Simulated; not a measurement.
input.yaml

```yaml
crystal:
  lattice:
    - [-1.7462659571, 1.4368665483, 1.2808525451]
    - [1.4368665483, -1.7462659571, 1.2808525451]
    - [3.2692254373, 3.2692254373, -1.847518129]
  atoms:
    - { symbol: Cu, position: [0.9585120015, 0.0414879985, 0.0] }
    - { symbol: Cu, position: [0.7914879985, 0.2085120015, 0.5] }
hamiltonian:
  xc: rpbe
  pseudopotentials:
    kind: paw
    paw:
      Cu: "pseudopotentials/Cu.paw"
basis:
  ecutwfc: 420
  fft_grid_basis: typed
kpoints:
  mp_grid: { grid: [26, 26, 12], shift: [0, 0, 0] }
magnetization:
  spin_polarized: false
scf:
  occupations: { method: fermi_dirac, width: 0.1 }
output:
  write_density: true
  write_potential: true
  elf: true
  volumetric_format: npy
```

Output

```
Engine: dft, x86_64-unknown-linux-gnu
Pseudopotentials: kind: paw
Pseudopotential: Cu, paw, valence charge 19, recommended cutoff 420 eV (normal) 
Functional definition: RPBE
  parameter kappa = 0.804
  parameter beta = 0.06672455060314922
  exchange = rpbe_x(kappa = kappa, mu = beta*pi^2/3)
  correlation = pbe_c(beta = beta)
Crystal: 2 atoms, lattice volume = 24.839 Å³
Basis set: ecut = 420 eV, 525 PW (Γ)
Bands: 23, of which v1, the nominal top of the filled ones, is band 19 counted from 1 (18 counted from 0)
Symmetry: 4 space group operations
Space group: C2/c (ITA 15), of the structure as read, at distance tolerance 2.9e-5 Å
k-points: 2121 of 8112
Non-local potential: Cu, projectors of the file, l = 0: 3, l = 1: 2, l = 2: 3, l = 3: 1
PAW form: soft (Blöchl's): semilocal exchange-correlation on the pseudo side does not see the compensation charge
PAW frozen core: Cu, regenerated for the run's functional, and the local potential with it (the file was generated under x = pbe(κ = 0.804, μ = 0.2195149727645171), c = pbe(β = 0.06672455060314922))
PAW one-centre angular grid: Cu, 590 points (default); XC on 64 Gauss nodes
Initial density: superposition of atomic densities (neutral atoms: chi_scale 0, normalization atom), corrected by the library's trained network
Initial wavefunctions: pseudopotential atomic-orbital guess
Functional: x = rpbe, c = pbe(β = 0.06672455060314922)
SCF iter   1: F=—  HF=-13260.730927 eV  |F-HF|=—  |Δ(HF+E_count)|=         —  Δρ=9.03e-3  dr2=1.01e-2  ethr=1.77e-3  ⟨swp⟩=4.6  Hψ=177702  notcnv=0
SCF iter   2: F=—  HF=-13260.729217 eV  |F-HF|=—  |Δ(HF+E_count)|=   1.71e-3  Δρ=2.34e-3  dr2=6.93e-4  ethr=2.66e-5  ⟨swp⟩=2.6  Hψ=91132  notcnv=0
SCF iter   3: F=—  HF=-13260.729197 eV  |F-HF|=—  |Δ(HF+E_count)|=   2.04e-5  Δρ=6.74e-4  dr2=5.22e-5  ethr=1.82e-6  ⟨swp⟩=1.0  Hψ=48837  notcnv=0
SCF iter   4: F=—  HF=-13260.729202 eV  |F-HF|=—  |Δ(HF+E_count)|=   5.11e-6  Δρ=4.21e-5  dr2=1.24e-7  ethr=1.37e-7  ⟨swp⟩=2.7  Hψ=69990  notcnv=0
iter 5 did not close the SCF: its close was put off for the readings that it lacked (scf_convergence_deferred on its scf_iter line)
SCF iter   5: F=-13260.729202 eV  HF=-13260.729202 eV  |F-HF|=8.73e-11  |Δ(HF+E_count)|=   3.71e-7  Δρ=5.81e-6  dr2=5.52e-9  ethr=3.26e-10  ⟨swp⟩=2.1  Hψ=84667  notcnv=0
SCF iter   6: F=-13260.729202 eV  HF=-13260.729202 eV  |F-HF|=1.09e-11  |Δ(HF+E_count)|=   2.12e-9  Δρ=3.99e-7  dr2=2.30e-11  ethr=1.45e-11  ⟨swp⟩=1.4  Hψ=131565  notcnv=0
SCF 1 converged in 6 iterations: F = -13260.729202 eV  dr2 = 2.30e-11
SCF converged after 6 iterations
Free energy (F): -13260.729202 eV
Harris-Foulkes:  -13260.729202 eV  (|F-HF|=1.09e-11)
Internal energy: -13260.707662 eV  (E = F + TS)
E sigma→0 (E₀):  -13260.718432 eV
Entropy (-TS):   -0.021540 eV (-10.770 meV/atom)
Fermi energy:    15.859103 eV
--- Per-component energies (eV) ---
  E_band       = -749.156735
  E_kinetic    = 598.268827
  E_local      = -8287.354575  (includes V_loc(G=0)·N_el)
  E_nonlocal   = 780.434558
  E_hartree    = 3647.450629
  E_xc         = -178.368410
  E_vxc        = -229.770556  (∫ρ·V_xc dr)
  E_paw        = -3337.952333  (= ΣΔE_a)
  E_vpaw       = -905.636967  (= ΣTr[D̂ρ^β])
  E_aug_tail   = 0.000578  (compensation charges beyond the density's cutoff)
  E_ewald      = -6483.102414
  E_core_change = -0.084522  (= ΣΔE_core)
  E_smearing   = -0.021540  (= −TS)
  E_closure    = -0.000000  (closes the sum)
  Σ components = -13260.729202   (vs F -13260.729202, Δ=0.00e0)
--- Band table (eV; the first three rows and the last of 2121) ---
  k-point 0: bands = ["-96.7328", "-96.7222", "-54.0642", "-53.9936", "-53.9935", "-53.9803", "-53.9803", "-53.9768", "6.8427", "11.0569", "13.0095", "13.0658", "13.0671", "13.2587", "13.2591", "13.5246", "13.5277", "14.2192", "14.2219", "14.9481", "19.3827", "36.7545", "36.8074"]
  k-point 1: bands = ["-96.7325", "-96.7223", "-54.0627", "-53.9934", "-53.9932", "-53.9805", "-53.9805", "-53.9782", "6.9038", "11.0188", "12.9981", "13.0541", "13.0553", "13.2471", "13.2475", "13.5519", "13.5549", "14.2161", "14.2186", "14.6382", "19.8502", "36.7649", "36.8697"]
  k-point 2: bands = ["-96.7320", "-96.7228", "-54.0583", "-53.9927", "-53.9926", "-53.9827", "-53.9812", "-53.9811", "7.0861", "10.8831", "12.9652", "13.0286", "13.0297", "13.2149", "13.2154", "13.6226", "13.6255", "13.9961", "14.2052", "14.2073", "20.9840", "36.2053", "36.8066"]
  k-point 2120: bands = ["-96.7203", "-96.7203", "-54.0641", "-54.0641", "-54.0038", "-54.0038", "-54.0020", "-54.0020", "11.2933", "11.2933", "12.2658", "12.2658", "13.6060", "13.6060", "14.0695", "14.0695", "14.3623", "14.3623", "16.3720", "16.3720", "20.4423", "20.4423", "31.4324"]
```

Command:

```sh
dft run input.yaml --threads 2 --pin off --max-ram 5120MiB --backend cpu --events-out ev --progress --plain --runs-dir out
```

On 2 threads of Intel(R) Xeon(R) 6975P-C (Granite Rapids) (shared host) this took about 21 s of wall time and 40 s of CPU time.
